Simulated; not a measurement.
Computed with an electronic-structure code, DFT PBE, scalar-relativistic, plane waves, PAW. Settings: cutoff 420 eV, Γ-centred meshes spaced at most about 0.3 Å⁻¹, and about 0.25 Å⁻¹ or finer for metals (2π included), Gaussian smearing. No spin polarisation.

Temperature and zero-point effects are left out.

Compare these two cells of Sn3PN, each relaxed at this level.

A.

```xyz
5
Lattice="4.6457 0.0000 0.0000 0.0000 4.6457 0.0000 0.0000 0.0000 6.0254" Properties=species:S:1:pos:R:3 pbc="T T T"
Sn    0.0000    0.0000    2.7843
Sn    2.3229    0.0000    4.8211
Sn    0.0000    2.3229    4.8211
P     0.0000    0.0000    0.2280
N     2.3229    2.3229    5.0845
```

B.

```xyz
5
Lattice="-1.7946 1.7946 8.6840 1.7946 -1.7946 8.6840 1.7946 1.7946 -8.6840" Properties=species:S:1:pos:R:3 pbc="T T T"
Sn    0.0000    0.0000   10.0973
Sn    0.0000    0.0000    7.2708
Sn    0.0000    1.7946    4.3420
P     1.7946    0.0000    4.3420
N     0.0000    0.0000    0.0000
```

Question: Which is lower in energy, and by how much?

Answer: A is lower, by 252 meV/atom. A has space group P4mm (No. 99), 26.0 Å³/atom and no gap on its mesh; B has space group I-4m2 (No. 119), 22.4 Å³/atom and no gap. Counting N or P atoms around Sn (for each partner element, those within 1.25 times its shortest distance or 1.15 times the sum of covalent radii, where it is the nearest in units of that sum or under 1.3; the shortest distance is added where it exceeds 1.18 times the sum of covalent radii; a slash parts the counts of unlike sites), A has Sn 1/4 and B has Sn 4/4 from 2.9 Å. The lower one is the more open, so pressure narrows the difference. Even the lower one lies +0.57 eV/atom against the reference forms of the elements (uncorrected), so neither is stable at this level. In A, Sn on a site of symmetry 4mm is surrounded by 1 P at 2.56 Å; P has 1 Sn at 2.56 Å and 4 Sn at 2.73 Å; N has 4 Sn at 2.34 Å; 1 more site not described. In B, Sn on a site of symmetry 2mm has 1 Sn at 2.83 Å, 4 N at 2.90 Å, 2 P at 3.43 Å and 6 Sn at 3.43–3.59 Å; P has 4 Sn at 2.54 Å and 4 Sn at 3.43 Å; around N lie 8 Sn at 2.90 Å and 4 N at 3.59 Å; 1 more site not described. Both come from invented guesses. The lowest form computed isn't among them: it has space group Amm2 (No. 38), 21.8 Å³/atom and lies 156 meV/atom below the best shown.

The zero gap of P4mm may come from the functional, which often closes small gaps. Cells relaxed within their symmetry can be saddle points. Some candidate types were left out of the draw beforehand, so a known form may be missing.
